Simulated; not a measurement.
BaSn: from a trial structure to a relaxed crystal

Method: DFT PBE, scalar-relativistic, plane waves, PAW. Cutoff 420 eV, Γ-centred k mesh, Gaussian smearing, no spin polarisation in the final step.

The start puts BaSn on the AuCd (B19) structure type (Pmma, No. 51), with Ba in place of Cd, Sn in place of Au, at a guessed volume.

```
Ba Sn
1.0
     6.11579    0.00000    0.00000
     0.00000    4.04721    0.00000
     0.00000    0.00000    6.24427
Ba Sn
2 2
Direct
  0.75000 0.00000 0.68700
  0.25000 0.00000 0.31300
  0.75000 0.50000 0.18800
  0.25000 0.50000 0.81200
```

Cell and atoms relax at zero pressure; the relaxation can't lower the symmetry of the start. After a coarse first stage the cell is made exact in the group found at 0.06 Å.

Energies over the elements count from the elements' standard structures at the same level, with no empirical corrections.

(1) Which crystal results?

(2) What are its volume, energy, density and gap?

Answers

(1) It keeps Pmma (No. 51), but not the shape of the type it started on. Conventional cell: a = 5.148 Å, b = 4.992 Å, c = 5.769 Å. Ba has 6 Sn at 3.60–3.64 Å, 2 Ba at 3.63 Å, 2 Sn at 4.04 Å and 2 Ba at 4.11 Å; around Sn lie 2 Sn at 3.25 Å, 6 Ba at 3.60–3.64 Å and 2 Ba at 4.04 Å.

```cif
data_structure
_symmetry_space_group_name_H-M 'Pmma'
_symmetry_Int_Tables_number 51
_cell_length_a 5.1484
_cell_length_b 4.9918
_cell_length_c 5.7688
_cell_angle_alpha 90.000
_cell_angle_beta 90.000
_cell_angle_gamma 90.000
_cell_volume 148.26
loop_
_atom_site_label
_atom_site_type_symbol
_atom_site_symmetry_multiplicity
_atom_site_Wyckoff_symbol
_atom_site_fract_x
_atom_site_fract_y
_atom_site_fract_z
_atom_site_occupancy
Ba1 Ba 2 e 0.75000 0.00000 0.72206 1
Sn1 Sn 2 f 0.75000 0.50000 0.17247 1
```

(2) The volume per atom is 37.06 Å³. The density is 5.74 g/cm³ and the energy over the elements is -0.61 eV/atom. The gap on the 10×10×8 mesh is 0 eV (a metal).

The final run used a 10×10×8 mesh on its 4-atom cell and 0.10 eV smearing. The k mesh leaves about 4 meV/atom of noise in metals. A structure relaxed within its symmetry needn't be a true minimum.

Cost: 4 runs of about 15 core-minutes in all, on Arm Neoverse V2 (shared hosts).